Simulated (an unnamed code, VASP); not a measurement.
# One calculation of BeSe, two programs

```
Be Se
1.0
     0.00000    2.54929    2.58104
     2.54929    0.00000    2.58104
     2.54929    2.54929    0.00000
Be Se
1 1
Direct
  0.00000 0.00000 0.00000
  0.25000 0.25000 0.25000
```

Change from the starting cell: biaxial_xy strain -1.2%.

Alike in both runs: task single point; functional r2SCAN; k mesh 8 × 8 × 8; no spin polarisation.

```csv
,VASP,unnamed code
version,VASP 6.6.1,unnamed code
potentials or method,"VASP PAW PBE potentials, release 64 (Be, Se)","plane waves, PAW"
plane-wave cutoff (eV),520,500
occupations,"gaussian, width 0.01 eV",fixed
valence electrons in the cell,8,18
```

```csv
,VASP,unnamed code,unnamed code less VASP
gap on the k mesh at the Fermi level (eV),3.02,3.02,+0.003
pressure (GPa),2.4,2.1,-0.30
largest component of the traceless stress (GPa),0.70,0.71,+0.007
```

The two sets of potentials don't hold the same shells in valence.

Caveats: the PAW data sets were made with another functional, which shifts forces and pressure a little (VASP). A k mesh can miss the band edges.

Run times:

|  | VASP | unnamed code |
| --- | --- | --- |
| wall time | not given | 2.4 s |
| run on | 1 core | 4 threads |
| processor | Intel Xeon 6975P-C (Granite Rapids) | not recorded |
| launch command | `mpirun -np 1 vasp_std > vasp.out` | `dft run input.yaml --threads 4 --pin off --max-ram 3686MiB --backend cpu --events-out ev --progress --plain --runs-dir out` |

Each run was timed once on a shared host, so it is rough. A run may also have computed things that aren't shown. The unnamed code was a development build. These times show the scale of the cost.
